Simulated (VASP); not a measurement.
VASP 6.6.1 run: Mg2Ge

INCAR

```
NSW = 0
ISIF = 2
SIGMA = 0.02
ENCUT = 520
MAGMOM = 0.5 0.5 -0.5
NBANDS = 16
IBRION = -1
LWAVE = .FALSE.
LASPH = .TRUE.
LREAL = .FALSE.
ISMEAR = -1
LCHARG = .FALSE.
ISPIN = 2
EDIFF = 1E-7
GGA = PE
PREC = Accurate
NELM = 83
```

KPOINTS

```
KPOINTS created by Atomic Simulation Environment
0
Gamma
8 8 8
0 0 0
```

POSCAR

```
Ge Mg
 1.0000000000000000
    -0.0000000000000000    3.1831012373925400    3.1831012373925400
     3.1831012373925400   -0.0000000000000000    3.1831012373925400
     3.1831012373925400    3.1831012373925400    0.0000000000000000
 Ge  Mg
   1   2
Cartesian
 -0.0000000000000000  0.0000000000000000  0.0000000000000000
  1.5915506186962700  1.5915506186962700  1.5915506186962700
  4.7746518560888083  4.7746518560888083  4.7746518560888083
```

The recommended PBE PAW datasets give the neutral cell 18 valence electrons.

Command

```
mpirun -np 1 vasp_std
```

OSZICAR

```
N       E                     dE             d eps       ncg     rms          rms(c)
DAV:   1     0.858271022383E+02    0.85827E+02   -0.85085E+03  1968   0.183E+03
DAV:   2     0.266391958945E+01   -0.83163E+02   -0.80062E+02  2056   0.415E+02
DAV:   3    -0.843507447560E+01   -0.11099E+02   -0.11065E+02  2272   0.889E+01
DAV:   4    -0.874699430292E+01   -0.31192E+00   -0.31188E+00  2264   0.155E+01
DAV:   5    -0.875375441023E+01   -0.67601E-02   -0.67600E-02  2384   0.246E+00    0.458E+00
DAV:   6    -0.842342390247E+01    0.33033E+00   -0.52028E-01  2368   0.390E+00    0.214E+00
DAV:   7    -0.835075534812E+01    0.72669E-01   -0.20628E-01  2224   0.292E+00    0.146E+00
DAV:   8    -0.835155158362E+01   -0.79624E-03   -0.24366E-02  2408   0.143E+00    0.426E-01
DAV:   9    -0.835203626797E+01   -0.48468E-03   -0.42405E-03  2344   0.866E-01    0.232E-01
DAV:  10    -0.835217966172E+01   -0.14339E-03   -0.51652E-04  2024   0.155E-01    0.525E-02
DAV:  11    -0.835217869655E+01    0.96517E-06   -0.21604E-04  2352   0.213E-01    0.189E-02
DAV:  12    -0.835219208639E+01   -0.13390E-04   -0.22176E-05  2072   0.459E-02    0.957E-03
DAV:  13    -0.835219487605E+01   -0.27897E-05   -0.35567E-06  1992   0.183E-02    0.650E-03
DAV:  14    -0.835219488037E+01   -0.43169E-08   -0.11022E-06  2056   0.797E-03    0.187E-03
DAV:  15    -0.835219503632E+01   -0.15595E-06   -0.13118E-07  2072   0.358E-03    0.746E-04
DAV:  16    -0.835219497357E+01    0.62750E-07   -0.21392E-08  1224   0.111E-03
   1 F= -.83521950E+01 E0= -.83521626E+01  d E =-.647229E-04  mag=     0.0000
```

It converged. Results: pressure 1.2 GPa; magnetic moment of the cell 0.00 μB.

On sound settings PBE gives a gap of 0.14 eV on its mesh and a pressure of 1.2 GPa for the intended cell.

The run took about 66 s on one core of a shared host (Intel Xeon Platinum 8488C) and held 0.26 GiB at most.
